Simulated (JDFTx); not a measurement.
The system is CuO.

```
Cu O
1.0
     2.83633    0.00000    0.00000
    -1.41816    2.45633    0.00000
     0.00000    0.00000    2.76811
Cu O
1 1
Direct
  0.00000 0.00000 0.00000
  0.66667 0.33333 0.50000
```

Measurements of this composition are mostly on another form, of space group No. 15.

```yaml
Program: JDFTx 1.7.0 (patched build)
Task: relaxation of cell and atoms
Functional: PBE
Potentials_or_basis: PseudoDojo-SR-PBE-0.5-stringent with smoothed tails
Cutoff: 1415 eV
Density_cutoff: 11320 eV
k_mesh: 6 × 6 × 5
Occupations: fermi-dirac, width 0.05 eV
Spin: no spin polarisation
```

At the start: pressure -1.0 GPa; volume 9.64 Å³/atom.

Task: Where does the relaxation end?

Result: Over 8 steps the energy falls by 10.6 meV/atom and the volume is 9.66 Å³/atom (+0.2 %); space group P-6m2 (No. 187, to 0.05 Å).

Step by step:
```tsv
step	energy change (eV)	largest force (eV/Å)	pressure (GPa)	volume (Å³)
1	0.0000	0.0000	-1.02	19.29
2	-0.0048	0.0000	-0.60	19.25
3	-0.0194	0.0000	1.19	19.15
4	-0.0208	0.0000	-0.78	19.40
5	-0.0211	0.0000	0.27	19.29
6	-0.0211	0.0000	0.04	19.32
7	-0.0211	0.0000	-0.02	19.33
8	-0.0211	0.0000	0.02	19.32
```

Final structure:
```cif
data_structure
_symmetry_space_group_name_H-M 'P 1'
_symmetry_Int_Tables_number 1
_cell_length_a 2.8845
_cell_length_b 2.8845
_cell_length_c 2.6816
_cell_angle_alpha 90.000
_cell_angle_beta 90.000
_cell_angle_gamma 120.000
_cell_volume 19.32
loop_
_atom_site_label
_atom_site_type_symbol
_atom_site_fract_x
_atom_site_fract_y
_atom_site_fract_z
_atom_site_occupancy
Cu1 Cu 0.00000 0.00000 0.00000 1
O1 O 0.66667 0.33333 0.50000 1
```

Caveat: the k mesh is coarse (spacing up to 0.45 Å⁻¹), so the values aren't converged; an odd number of electrons without spin polarisation forces a metal; a magnetic or distorted state may lie lower; the run has no spin polarisation.

The PBE cell relaxation behind this (2 atoms in its input) took 2.4 min of wall time on one thread of Intel Xeon Platinum 8375C (Ice Lake). Command: `jdftx -c 1 -i CuO.in -o CuO.out`. The host was shared with other jobs, which can slow a run.
